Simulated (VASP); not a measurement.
# Pt (Pm-3m) in VASP: further runs

One crystal, Pt, is run at these levels: r2SCAN, PBE; tasks: single point, relaxation of cell and atoms.

Everything below comes from runs of VASP 6.6.1. Logs are shortened: lines on timing, memory, paths and dates and some standing lists are left out, and cuts for length are marked.

### 1 The cell of the first run

The structure is cubic, space group Pm-3m (No. 221). The conventional cell has a = 2.659 Å, b = 2.659 Å, c = 2.659 Å, α = 90.00°, β = 90.00°, γ = 90.00°. Around Pt (site symmetry m-3m) lie 6 Pt at 2.66 Å.

This isn't the form of Pt at room conditions, which is fcc.

### 2 Single point, r2SCAN (functional r2scan, volume scaled by 1.04)

File POSCAR:

```
Pt
1.0
    2.6594901687      0.0000000000      0.0000000000
    0.0000000000      2.6594901687      0.0000000000
    0.0000000000      0.0000000000      2.6594901687
Pt
1
Direct
    0.0000000000      0.0000000000      0.0000000000
```

File INCAR.step1:

```
SYSTEM = Pt
PREC = Accurate
ENCUT = 520
ISMEAR = -1
SIGMA = 0.08
LREAL = .False.
LASPH = .True.
NELM = 100
NBANDS = 11
GGA = PE
ALGO = Normal
EDIFF = 1E-4
LWAVE = .True.
LCHARG = .False.
```

File INCAR.step2:

```
SYSTEM = Pt
PREC = Accurate
ENCUT = 520
EDIFF = 1E-7
ISMEAR = -1
SIGMA = 0.08
LREAL = .False.
LASPH = .True.
NELM = 100
ALGO = Normal
ISIF = 2
LWAVE = .False.
LCHARG = .False.
METAGGA = R2SCAN
LMIXTAU = .True.
NBANDS = 11
ISTART = 1
```

File KPOINTS:

```
regular mesh
0
Gamma
  12 12 12
  0 0 0
```

Potentials or basis: VASP PAW PBE potentials, release 64 (Pt).

Started as:

```sh
cat potpaw_PBE.64/Pt/POTCAR > POTCAR
cp INCAR.step1 INCAR
mpirun -np 1 vasp_std > vasp.out
cp INCAR.step2 INCAR
mpirun -np 1 vasp_std > vasp.out
```

OUTCAR:

```text
SYSTEM = Pt
   PREC = Accurate
   ENCUT = 520
   EDIFF = 1E-7
   ISMEAR = -1
   LREAL = .False.
   LASPH = .True.
   NELM = 100
   ISIF = 2
   METAGGA = R2SCAN
   ISTART = 1

 ion  position               nearest neighbor table
   1  0.000  0.000  0.000-

  LATTYP: Found a simple cubic cell.
 ALAT       =     2.6594901687

  Lattice vectors:

 A1 = (   2.6594901687,   0.0000000000,   0.0000000000)
 A2 = (   0.0000000000,   2.6594901687,   0.0000000000)
 A3 = (   0.0000000000,   0.0000000000,   2.6594901687)

Analysis of symmetry for initial positions (statically):
=====================================================================
 Subroutine PRICEL returns:
 Original cell was already a primitive cell.

 Routine SETGRP: Setting up the symmetry group for a
 simple cubic supercell.

 Subroutine GETGRP returns: Found 48 space group operations
 (whereof 48 operations were pure point group operations)
 out of a pool of 48 trial point group operations.

The static configuration has the point symmetry O_h .

Analysis of symmetry for dynamics (positions and initial velocities):
=====================================================================
 Subroutine PRICEL returns:
 Original cell was already a primitive cell.

 Routine SETGRP: Setting up the symmetry group for a
 simple cubic supercell.

 Subroutine GETGRP returns: Found 48 space group operations
 (whereof 48 operations were pure point group operations)
 out of a pool of 48 trial point group operations.

The dynamic configuration has the point symmetry O_h .

 Subroutine INISYM returns: Found 48 space group operations
 (whereof 48 operations are pure point group operations),
 and found     1 'primitive' translations

----------------------------------------------------------------------------------------

                                     Primitive cell

  volume of cell :      18.8103

  direct lattice vectors                    reciprocal lattice vectors
     2.659490169  0.000000000  0.000000000     0.376011918  0.000000000  0.000000000
     0.000000000  2.659490169  0.000000000     0.000000000  0.376011918  0.000000000
     0.000000000  0.000000000  2.659490169     0.000000000  0.000000000  0.376011918

  length of vectors
     2.659490169  2.659490169  2.659490169     0.376011918  0.376011918  0.376011918

  position of ions in fractional coordinates (direct lattice)
     0.000000000  0.000000000  0.000000000

  ion indices of the primitive-cell ions
   primitive index   ion index
                 1           1

----------------------------------------------------------------------------------------

 KPOINTS: regular mesh

Automatic generation of k-mesh.
 Grid dimensions read from file:
 generate k-points for:   12   12   12

 Generating k-lattice:

  Cartesian coordinates                     Fractional coordinates (reciprocal lattice)
     0.031334327  0.000000000  0.000000000     0.083333333  0.000000000  0.000000000
     0.000000000  0.031334327  0.000000000     0.000000000  0.083333333  0.000000000
     0.000000000  0.000000000  0.031334327     0.000000000  0.000000000  0.083333333

  Length of vectors
     0.031334327  0.031334327  0.031334327

  Shift w.r.t. Gamma in fractional coordinates (k-lattice)
     0.000000000  0.000000000  0.000000000

 Subroutine IBZKPT returns following result:
 ===========================================

 Found     84 irreducible k-points:

 Following reciprocal coordinates:
            Coordinates               Weight
  0.000000  0.000000  0.000000      1.000000
  0.083333  0.000000  0.000000      6.000000
  0.166667  0.000000  0.000000      6.000000
  0.250000  0.000000  0.000000      6.000000
  0.333333  0.000000  0.000000      6.000000
  0.416667  0.000000  0.000000      6.000000
[... 16 lines left out ...]
  0.333333  0.333333  0.000000     12.000000
  0.416667  0.333333  0.000000     24.000000
 [... further k-points ...]
   k-points           NKPTS =     84   k-points in BZ     NKDIM =     84   number of bands    NBANDS=     11
   number of dos      NEDOS =    301   number of ions     NIONS =      1
   total plane-waves  NPLWV =   8000
   dimension x,y,z NGX =    20 NGY =   20 NGZ =   20
   dimension x,y,z NGXF=    40 NGYF=   40 NGZF=   40
   ions per type =               1
   NGX,Y,Z   is equivalent  to a cutoff of  12.50, 12.50, 12.50 a.u.
   NGXF,Y,Z  is equivalent  to a cutoff of  25.00, 25.00, 25.00 a.u.
 SYSTEM =  Pt
   PREC   = accura    normal or accurate (medium, high low for compatibility)
   ISTART =      1    job   : 0-new  1-cont  2-samecut
   ICHARG =      0    charge: 1-file 2-atom 10-const
   ISPIN  =      1    spin polarized calculation?
   LNONCOLLINEAR =      F non collinear calculations
   LSORBIT =      F    spin-orbit coupling
   LASPH  =      T    aspherical Exc in radial PAW
   ENCUT  =  520.0 eV  38.22 Ry    6.18 a.u.   4.94  4.94  4.94*2*pi/ulx,y,z
   NELM   =    100;   NELMIN=  2; NELMDL=  0     # of ELM steps
   EDIFF  = 0.1E-06   stopping-criterion for ELM
   LREAL  =      F    real-space projection
   EDIFFG = 0.1E-05   stopping-criterion for IOM
   NSW    =      0    number of steps for IOM
   IBRION =     -1    ionic relax: 0-MD 1-quasi-New 2-CG
   NFREE  =      0    steps in history (QN), initial steepest desc. (CG)
   ISIF   =      2    stress and relaxation
   ISYM   =      2    0-nonsym 1-usesym 2-fastsym
   POTIM  = 0.5000    time-step for ionic-motion
   TEBEG  =    0.0;   TEEND  =   0.0 temperature during run
   PSTRESS=    0.0 pullay stress
   NELECT =      10.0000    total number of electrons
   NUPDOWN=      -1.0000    fix difference up-down
   EMIN   =  10.00;   EMAX   =-10.00  energy-range for DOS
   EFERMI =   0.00;   METHOD = LEGACY
   ISMEAR =    -1;   SIGMA  =   0.08  broadening in eV -4-tet -1-fermi 0-gaus
   EFERMI_NEDOS =   21; number of points for ismear=-14 and -15
   IALGO  =     38    algorithm
   IMIX   =      4    mixing-type and parameters
     AMIX     =   0.40;   BMIX     =  1.00
     AMIX_MAG =   1.60;   BMIX_MAG =  1.00
  volume/ion in A,a.u.               =      18.81       126.94
  Fermi-wavevector in a.u.,A,eV,Ry     =   1.326202  2.506159 23.930097  1.758813
  Thomas-Fermi vector in A             =   2.455607
   LORBIT       =      0    0 simple, 1 ext, 2 COOP (PROOUT), +10 PAW based schemes
   METAGGA = R2SCAN    functional components
   LHFCALC =     F    Hartree Fock is set to
   AEXX    =    0.0000 exact exchange contribution
   IVDW    =     0    specifies the selected vdW correction
   LEPSILON=     F    determine dielectric tensor
   LRPA    =     F    only Hartree local field effects (RPA)
 non-spin polarized calculation
  energy-cutoff  :      520.00
  volume of cell :       18.81
 maximum number of plane-waves:       518
 NGX is ok and might be reduce to    20
   NGX =  9   NGY =  9   NGZ =  9

 number of electron      10.0000001 magnetization

 Free energy of the ion-electron system (eV)
  ---------------------------------------------------
  ext. energy  EPLUGINS =         0.00000000
  ---------------------------------------------------
  free energy    TOTEN  =       -51.04770077 eV

  energy without entropy =      -51.01874822  energy(sigma->0) =      -51.03322450

 E-fermi :   7.2832     XC(G=0): -12.8920

 val. band max:        7.2825518500   @ k =   0.1667   0.0833   0.0833
 cond. band min:       7.3095422151   @ k =   0.3333   0.2500   0.1667
 fundamental gap:      0.0269903651
 Fermi energy:         7.2832329314

 k-point     1 :       0.0000    0.0000    0.0000
  band No.  band energies     occupation
      1      -0.8201      2.00000
      2       1.8705      2.00000
      3       1.8705      2.00000
      4       7.5547      0.06501
      5       7.5547      0.06501
      6       7.5547      0.06501
      7      22.9992      0.00000
      8      22.9992      0.00000
      9      22.9992      0.00000
     10      28.8070      0.00000
     11      31.5556      0.00000

 k-point     2 :       0.0833    0.0000    0.0000
  band No.  band energies     occupation
      1      -0.6261      2.00000
      2       1.9051      2.00000
      3       2.0429      2.00000
      4       7.3898      0.41766
      5       7.3898      0.41766
      6       7.5677      0.05551
      7      21.6911      0.00000
      8      23.3392      0.00000
      9      23.3392      0.00000
     10      29.5469      0.00000
     11      30.5554      0.00000

 k-point     3 :       0.1667    0.0000    0.0000
  band No.  band energies     occupation
      1      -0.1126      2.00000
      2       2.0011      2.00000
      3       2.5896      2.00000
      4       6.9652      1.96313
      5       6.9652      1.96313
      6       7.6035      0.03586
      7      19.2770      0.00000
      8      24.2704      0.00000
      9      24.2704      0.00000
     10      28.8005      0.00000
     11      29.9779      0.00000

 k-point     4 :       0.2500    0.0000    0.0000
  band No.  band energies     occupation
      1       0.5385      2.00000
      2       2.1357      2.00000
      3       3.5702      2.00000
      4       6.4362      1.99995
      5       6.4362      1.99995
      6       7.6527      0.01954
      7      16.8128      0.00000
      8      25.5829      0.00000
      9      25.5829      0.00000
     10      27.1590      0.00000
     11      29.7788      0.00000

 k-point     5 :       0.3333    0.0000    0.0000
  band No.  band energies     occupation
      1       1.1339      2.00000
      2       2.2747      2.00000
      3       4.9514      2.00000
      4       5.9539      2.00000
      5       5.9539      2.00000
      6       7.7024      0.01055
      7      14.5512      0.00000
      8      25.8765      0.00000
      9      27.0249      0.00000
     10      27.0249      0.00000
     11      29.0193      0.00000
[... 211 lines left out ...]
 k-point    21 :       0.4167    0.2500    0.0000
  band No.  band energies     occupation
      1       2.3364      2.00000
      2       3.1255      2.00000
      3       4.7071      2.00000
      4       5.8014      2.00000
      5       6.7229      1.99819
      6       8.4646      0.00000
      7      13.6319      0.00000
      8      21.5023      0.00000
      9      24.9370      0.00000
     10      28.0655      0.00000
     11      31.4366      0.00000

 k-point    22 :       0.5000    0.2500    0.0000
  band No.  band energies     occupation
      1       2.4437      2.00000
      2       3.0449      2.00000
      3       4.7102      2.00000
      4       5.6902      2.00000
      5       6.7421      1.99769
      6      10.1050      0.00000
      7      11.8804      0.00000
      8      22.5905      0.00000
      9      23.7758      0.00000
     10      27.4754      0.00000
     11      32.7708      0.00000

 k-point    23 :       0.3333    0.3333    0.0000
  band No.  band energies     occupation
      1       2.3172      2.00000
      2       2.8856      2.00000
      3       5.9361      2.00000
      4       6.1514      2.00000
      5       6.2650      1.99999
      6       7.2053      1.45204
      7      15.9209      0.00000
      8      18.8477      0.00000
      9      25.0287      0.00000
     10      29.6299      0.00000
     11      31.2319      0.00000

 k-point    24 :       0.4167    0.3333    0.0000
  band No.  band energies     occupation
      1       2.4079      2.00000
      2       2.6468      2.00000
      3       5.8919      2.00000
      4       6.2746      1.99999
      5       6.4173      1.99996
      6       9.0903      0.00000
      7      14.0063      0.00000
      8      19.3970      0.00000
      9      23.4547      0.00000
     10      28.8243      0.00000
     11      31.6473      0.00000

 [... further k-points ...]

------------------------ aborting loop because EDIFF is reached ----------------------------------------

  FORCE on cell =-STRESS in cart. coord.  units (eV):
  Direction    XX          YY          ZZ          XY          YZ          ZX
  --------------------------------------------------------------------------------------
  -------------------------------------------------------------------------------------
  Total       -1.2546770     -1.2546770     -1.2546770     -0.0000000     -0.0000000      0.0000000
  in kB     -106.8679228   -106.8679228   -106.8679228     -0.0000000     -0.0000000      0.0000000
  external PRESSURE =    -106.8679228 kB  Pullay stress =       0.0000000 kB

 VOLUME and BASIS-vectors are now :
 -----------------------------------------------------------------------------
  energy-cutoff  :      520.00
  volume of cell :       18.81
      direct lattice vectors                 reciprocal lattice vectors
     2.659490169  0.000000000  0.000000000     0.376011918  0.000000000  0.000000000
     0.000000000  2.659490169  0.000000000     0.000000000  0.376011918  0.000000000
     0.000000000  0.000000000  2.659490169     0.000000000  0.000000000  0.376011918

 POSITION                                       TOTAL-FORCE (eV/Angst)
 -----------------------------------------------------------------------------------
      0.00000      0.00000      0.00000         0.000000      0.000000      0.000000
 -----------------------------------------------------------------------------------
    total drift:                               -0.000000      0.000000      0.000000

  FREE ENERGIE OF THE ION-ELECTRON SYSTEM (eV)
  ---------------------------------------------------
  free  energy   TOTEN  =       -51.0477007741 eV

  energy  without entropy=      -51.0187482163  energy(sigma->0) =      -51.03322450
```

Wall time 20 s (1 thread of Intel Xeon 6975P-C (Granite Rapids), shared host); peak memory 0.14 GiB.

Results:

| Property | Result |
| --- | --- |
| Free energy | -51.0477 eV |
| Pressure | -10.7 GPa |
| Band gap on the k mesh | none (metal or under the smearing width) |

Levels at points of the mesh, in eV from the Fermi level:
```
           k point  band 2  band 3  band 4  band 5  band 6  band 7  band 8  band 9
(0.00, 0.00, 0.00)   -5.41   -5.41    0.27    0.27    0.27   15.72   15.72   15.72
(0.50, 0.00, 0.00)   -4.86   -1.77   -1.77   -0.01    0.47    4.46   17.50   20.31
(0.50, 0.50, 0.00)   -4.44   -1.40   -1.40    1.93    4.85    4.85    9.45   13.87
(0.50, 0.50, 0.50)   -4.59   -4.59    2.07    2.07   10.23   10.23   10.23   10.90
```

Caveat: the PAW data sets were made with another functional, which shifts forces and pressure a little.

[end of part 1 of 2]
